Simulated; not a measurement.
`CC(=O)O[SiH2]F` + `O[SiH3]` → `F[SiH2]O[SiH3]` + `CC(=O)O` at 600 K and 1 bar (ligand exchange at the Si–O bond).

Computed with an electronic-structure code on PBE0-D4/def2-TZVP structures; ΔE is electronic, products minus reactants. CCSD(T)/CBS is the MP2 limit (def2-TZVPP, def2-QZVPP) plus CCSD(T) − MP2 in def2-TZVPP, frozen cores. One conformer a species, not always the lowest.

| species | CCSD(T)/CBS energy (Eh) | H − E (kJ/mol) | S (J/(mol·K)) |
| --- | --- | --- | --- |
| `CC(=O)O[SiH2]F` | -618.45411 | 254.7 | 453.6 |
| `O[SiH3]` | -366.69042 | 135.7 | 307.9 |
| `F[SiH2]O[SiH3]` | -756.28164 | 188.3 | 432.9 |
| `CC(=O)O` | -228.87529 | 204.1 | 348.2 |

H − E and S are ideal-gas, rigid-rotor, harmonic terms from PBE0-D4/def2-TZVP, for one conformer and one mirror image of each species. 1 Eh = 2625.50 kJ/mol, R = 8.31446 J/(mol·K).

Task: By hand: ΔE, ΔH, ΔS and ΔG.

Result: ΔE = (-756.28164) + (-228.87529) − (-618.45411) − (-366.69042) = -0.01240 Eh = -32.6 kJ/mol. Δ(H − E) = 188.3 + 204.1 − 254.7 − 135.7 = 2.0, so ΔH = -30.6 kJ/mol. ΔS = 432.9 + 348.2 − 453.6 − 307.9 = 19.6 J/(mol·K). ΔG = -30.6 − 600 × (19.6)/1000 = -42.4 kJ/mol.

Task: By hand: the equilibrium constant, and the temperature at which ΔG would vanish if ΔH and ΔS stayed fixed.

Result: log₁₀ K = −ΔG/(RT ln 10) = 3.7. ΔH and −TΔS have one sign here, so there is no such temperature.

TΔS isn't small against ΔH here. A doubt of 5 kJ/mol in ΔE shifts log₁₀ K by 0.4 here. Other conformers and mirror images would add mixing entropy, several J/(mol·K) or more a flexible species. Modes under 60 cm⁻¹, often nearly free rotors, make the harmonic entropy too high. These are equilibria of isolated gas molecules and say nothing of rates. Largest T1 diagnostic: 0.015 (customary marks: 0.02 for closed shells, 0.045 for open ones).

Wall times of runs on species here (6 to 11 atoms): PBE0-D4/def2-TZVPP single point (4 runs), 1 to 5.5 s each; MP2/def2-QZVPP single point (4 runs), 4.3 to 43 s each; PBE0-D4/def2-TZVP relaxation (4 runs), 6 to 56 s each; CCSD(T)/def2-TZVPP single point (4 runs), 5.5 s to 7.8 min each; PBE0-D4/def2-TZVP vibrational analysis (4 runs), 22 s to 4.9 min each. They ran on 2 to 4 threads of Arm Neoverse N1 (where recorded). Some hosts were shared with other jobs. The program was a development build.
